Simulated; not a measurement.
**P started on an O site in monoclinic HfO2, 96 atoms, charge 0 (first site at 0.276, 0.629, 0.510 in fractions of the cell)**

All numbers come from an electronic-structure code (PAW, plane waves, no spin–orbit coupling) at the single k point (¼, ¼, ¼) without its symmetry partners. The atoms were relaxed with PBEsol in a fixed cell; other functionals are single points on those atoms unless said otherwise. The valence top and gap of the host come from its small cell on a dense mesh, with the band extrema sought between the mesh points, lined up by the mean potential, PBEsol gap 3.97 eV, HSE06 gap 5.67 eV.

Relaxed structure:

```xyz
96
Lattice="10.1920 0.0000 -0.0281 0.0000 10.3531 0.0000 -1.7307 0.0000 10.3983" Properties=species:S:1:pos:R:3 pbc="T T T"
Hf    1.2039    0.2075    1.0891
Hf    0.3424    0.2428    6.2740
Hf    1.2239    5.3786    1.0510
Hf    0.2877    5.4180    6.3198
Hf    6.3343    0.2085    1.0624
Hf    5.4881    0.2519    6.2674
Hf    6.3105    5.3911    1.0727
Hf    5.4386    5.4095    6.2397
Hf    3.4545    2.7563    1.4578
Hf    2.5512    2.8249    6.6681
Hf    3.4223    7.9790    1.5195
Hf    2.6088    8.2563    6.9269
Hf    8.5188    2.8089    1.4789
Hf    7.6347    2.8226    6.6844
Hf    8.4914    7.9853    1.4807
Hf    7.6325    7.9952    6.7088
Hf    3.0638    4.8000    3.9136
Hf    2.1185    4.9749    9.2961
Hf    2.9890   10.1173    4.1115
Hf    2.0939   10.1939    9.3837
Hf    8.0778    4.9489    4.0831
Hf    7.2102    4.9538    9.2828
Hf    8.0709   10.1239    4.1043
Hf    7.2200   10.1500    9.2943
Hf    0.7842    2.3467    3.6669
Hf   -0.0849    2.3798    8.8503
Hf    0.7270    7.5691    3.6105
Hf   -0.0920    7.5497    8.9145
Hf    5.9380    2.3269    3.6532
Hf    5.0040    2.3814    8.8515
Hf    5.8848    7.5279    3.6603
Hf    5.0505    7.5235    8.9005
O     0.0475    1.7339    1.7625
O    -0.8184    1.7661    6.9605
O     0.0353    6.9152    1.7457
O    -0.8358    6.9319    7.0074
O     5.2175    1.7639    1.7036
O     4.3099    1.7830    6.9336
O     5.1782    6.9604    1.7204
O     4.3291    6.9664    7.0186
O     4.5565    4.3593    0.8496
O     3.7534    4.3051    5.9412
O     4.5470    9.5752    0.8898
O     3.7203    9.6298    6.0616
O     9.6789    4.3203    0.7834
O     8.7960    4.3196    5.9707
O     9.6727    9.5135    0.8097
O     8.8099    9.5132    6.0103
O     4.1735    3.2483    3.3864
O     3.2852    3.4537    8.5922
O     4.1377    8.5585    3.4472
O     3.3189    8.6396    8.8019
O     9.2567    3.4400    3.3799
O     8.3846    3.4515    8.5776
O     9.2230    8.6185    3.3832
O     8.3662    8.6165    8.6181
O    -0.3936    0.8481    4.3732
O    -1.2337    0.8486    9.5676
O    -0.3980    6.0419    4.3795
O    -1.2475    6.0158    9.5746
O     4.7694    0.7870    4.3240
O     3.8518    0.8574    9.5545
O     4.8492    5.8724    4.2236
O     3.8684    6.0018    9.5642
O     1.8706    3.8490    2.4073
O     0.9931    3.9383    7.6559
O     1.8431    9.0829    2.5059
O     0.9529    9.1842    7.7855
O     6.9524    3.9114    2.4686
O     6.0757    3.9494    7.6610
O     6.9354    9.0924    2.4823
O     6.0753    9.1262    7.6903
O     2.7713    1.3343    0.0889
O     1.9275    1.3315    5.2844
O     2.7849    6.5180    0.1047
O     7.8879    1.3420    0.0685
O     7.0475    1.3306    5.2776
O     7.8898    6.5061    0.0841
O     7.0209    6.5183    5.2924
O     2.3603    1.2131    2.6836
O     1.5012    1.2854    7.8920
O     2.3379    6.3721    2.6272
O     1.4565    6.4562    7.9707
O     7.4816    1.2262    2.6702
O     6.5943    1.2740    7.8791
O     7.4623    6.4249    2.6700
O     6.6136    6.4355    7.8926
O     1.4440    3.8062    5.0245
O     0.5673    3.8363   10.2486
O     1.3838    9.0741    5.1166
O     0.5454    9.0136   10.3344
O     6.5185    3.8135    5.0677
O     5.6415    3.8450   10.2669
O     6.5095    9.0097    5.0885
O     5.6642    9.0198   10.2892
P     2.3255    6.5655    5.3439
```

Chemical potentials μ are those of reference phases of the elements at zero temperature by the same functional (the usual solids, diamond for C, grey Sn, and the molecules H2, N2, O2, F2, Cl2, Br2 and S8).

```csv
functional,E(defect) − E(host) − Σ nμ + q·E_VBM (eV),monopole (eV),alignment (eV),formation energy at E_F = VBM (eV),moment (μB),"wall time, shared host"
PBEsol,9.09,0.00,0.00,9.09,1.0,87 s on NVIDIA H100 (relaxation)
```

Estimate the formation energy and moment that HSE06 gives on these atoms.

9.64 eV at E_F = VBM, moment 1.0 μB.

HSE06 one-electron levels near the gap (the ten most localised at most), from the host's valence top:

| level (eV) | spin | filling | atoms sharing it | element of the atom with most weight |
| --- | --- | --- | --- | --- |
| -0.12 | up | 1.00 | 23.9 | O |
| -0.10 | down | 1.00 | 29.6 | spread |
| -0.07 | up | 1.00 | 25.1 | O |
| -0.06 | down | 1.00 | 31.4 | spread |
| 1.20 | up | 1.00 | 4.8 | P |
| 1.38 | down | 1.00 | 4.8 | P |
| 1.41 | up | 1.00 | 4.1 | P |
| 1.53 | up | 1.00 | 4.4 | P |
| 1.69 | down | 1.00 | 4.0 | P |
| 3.51 | down | 0.00 | 4.0 | P |

PBEsol tends to spread a hole over several anions where a hybrid would trap it on one, and single points on PBEsol atoms lack that distortion.

All elements are taken at their own reference at once; growth conditions shift these energies, within the limits that competing phases set.

One k point and a cell of this size can leave errors of several tenths of an eV in such numbers.
